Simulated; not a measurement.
A relaxed cell of TaTi₅N₆ is given with its symmetry left out. The cell was found from a structure generator's guess, not taken from experiment.

Theory: DFT PBE, scalar-relativistic, plane waves, PAW. Cutoff 420 eV, Γ-centred mesh, Gaussian smearing, no spin polarisation.

```
Ti Ta N
1.0
     3.03178    0.00000    0.00000
     0.00000    3.03178    0.00000
     0.00000    0.00000   12.81231
Ti Ta N
5 1 6
Direct
  0.00000 0.00000 0.00000
  0.50000 0.50000 0.16510
  0.00000 0.00000 0.32695
  0.00000 0.00000 0.67305
  0.50000 0.50000 0.83490
  0.50000 0.50000 0.50000
  0.00000 0.00000 0.16446
  0.50000 0.50000 0.33048
  0.00000 0.00000 0.50000
  0.50000 0.50000 0.66952
  0.00000 0.00000 0.83554
  0.50000 0.50000 0.00000
```

The zero of energy is the elements' standard structures at the same level (N₂ as a molecule); no fitted shifts are applied.

(1) Find its symmetry and describe it.

(2) What is its formation energy per atom?

(3) Is it a metal?

Results:

(1) P4/mmm (No. 123), with Ti and Ta ordered on rock salt sites. Conventional cell: a = 3.032 Å, c = 12.812 Å. Ti on a site of symmetry 4/mmm has 6 N at 2.11–2.14 Å; Ti on a site of symmetry 4mm is surrounded by 6 N at 2.12–2.14 Å; Ta has 6 N at 2.14–2.17 Å, 4 Ta at 3.03 Å and 8 Ti at 3.08 Å; N on a site of symmetry 4mm is surrounded by 6 Ti at 2.08–2.14 Å; 4 more sites not described.

(2) −1.58 eV/atom. A negative formation energy is needed for stability but isn't enough: competing phases decide.

(3) Yes, bands cross the Fermi level on the 12×12×4 mesh.

The last run used a 12×12×4 mesh (in the run's order of axes) for its 12-atom cell and Gaussian smearing of 0.10 eV. These runs have no spin–orbit coupling, which can matter for Ta. A structure relaxed within its symmetry needn't be a true minimum.

Wall-clock times with 12 atoms in the input, where recorded: PBE single point, 92 s; PBE cell relaxation (2 runs), 6.2 to 8.5 min each. They ran on one thread of Intel Xeon at 2.5 GHz (Skylake/Cascade Lake). Launch command: `dft run input.yaml --threads 1 --pin off --max-ram 2560MiB --backend cpu --events-out ev --progress --plain --runs-dir out`. This isn't a like-for-like benchmark. The hosts were shared, so the times are rough. The program was a development build.
